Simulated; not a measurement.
**A trial form of PrHg2F**

Level of theory: DFT PBE, scalar-relativistic, plane waves, PAW, and for the lanthanide a 4f-in-core norm-conserving potential. Cutoff 660 eV, Gaussian smearing, Γ-centred meshes. Cell and atoms relax first on a coarse mesh and then on a finer one. In between, the cell is made exact in the group found at 0.06 Å. In metals the finer mesh still leaves noise of several meV/atom or more. The steps can't lower the symmetry of their start. No spin polarisation.

The guess for PrHg2F was made by a generator: random cell by space group and Wyckoff sites (P4/mmm, No. 123). Lengths were set from tabulated atomic sizes, so they are only a guess.

```cif
data_structure
_symmetry_space_group_name_H-M 'P 1'
_symmetry_Int_Tables_number 1
_cell_length_a 3.7340
_cell_length_b 3.7340
_cell_length_c 4.6234
_cell_angle_alpha 90.000
_cell_angle_beta 90.000
_cell_angle_gamma 90.000
_cell_volume 64.46
loop_
_atom_site_label
_atom_site_type_symbol
_atom_site_fract_x
_atom_site_fract_y
_atom_site_fract_z
_atom_site_occupancy
Pr1 Pr 0.00000 0.00000 0.00000 1
Hg1 Hg 0.50000 0.50000 0.50000 1
Hg2 Hg 0.00000 0.00000 0.50000 1
F1 F 0.50000 0.50000 0.00000 1
```

The zero of energy is the elements' standard structures at the same level (F₂ as a molecule); no fitted shifts are applied. The references include crystalline Hg.

Question: Describe the relaxed structure.

Answer: The symmetry stays P4/mmm (No. 123). The volume per atom grows by 54.9 %, from 16.1 to 25.0 Å³. The shortest distance goes from 2.31 Å (Hg–F and Pr–Hg) to 2.79 Å (Pr–F and Hg–Hg). The ratio c/a of the conventional cell changes by a factor of 1.31. The energy falls by about 2.0 eV/atom (the start's value is from the coarse mesh). Conventional cell: a = 3.947 Å, c = 6.412 Å. Pr has 4 F at 2.79 Å, 2 Hg at 3.21 Å and 4 Pr at 3.95 Å; Hg on its first site is surrounded by 4 Hg at 2.79 Å and 2 F at 3.21 Å; Hg on its second site has 4 Hg at 2.79 Å and 2 Pr at 3.21 Å; F has 4 Pr at 2.79 Å and 2 Hg at 3.21 Å.

```
CELL_PARAMETERS angstrom
3.94657 0.00000 0.00000
0.00000 3.94657 0.00000
0.00000 0.00000 6.41158
ATOMIC_POSITIONS crystal
Pr 0.00000 0.00000 0.00000
Hg 0.50000 0.50000 0.50000
Hg 0.00000 0.00000 0.50000
F 0.50000 0.50000 0.00000
```

Question: Give its energy and gap.

Answer: The energy over the elements is −1.00 eV/atom and the gap on the 12×12×8 mesh of the 4-atom cell is 0 eV (a metal).

The last run used Gaussian smearing of 0.10 eV. Spin–orbit coupling, which can matter for Hg, is left out. Symmetry constrained the relaxation, so the result can be a saddle point. Another cell of PrHg2F relaxed alike, in P4/mmm, lies 41 meV/atom lower, so this cell isn't the stable form at this level.

The lanthanide is trivalent by construction, without f bands, f moments or other valences. The reference runs of the other elements, and any phases without the lanthanide, used 420 eV, which shifts energies against them by under 10 meV/atom. The lanthanide's reference is the lowest of its hcp, dhcp and fcc cells.

Wall-clock times with 4 atoms in the input, where recorded: PBE single point, 18 s; PBE cell relaxation (3 runs), 4 to 13 min each. They ran on one thread of Intel Xeon at 2.5 GHz (Skylake/Cascade Lake). Launch command: `dft run input.yaml --threads 1 --pin off --max-ram 2560MiB --backend cpu --events-out ev --progress --plain --runs-dir out`. The times give a sense of scale, and aren't a controlled comparison. The hosts were shared with other jobs. The program was a development build.
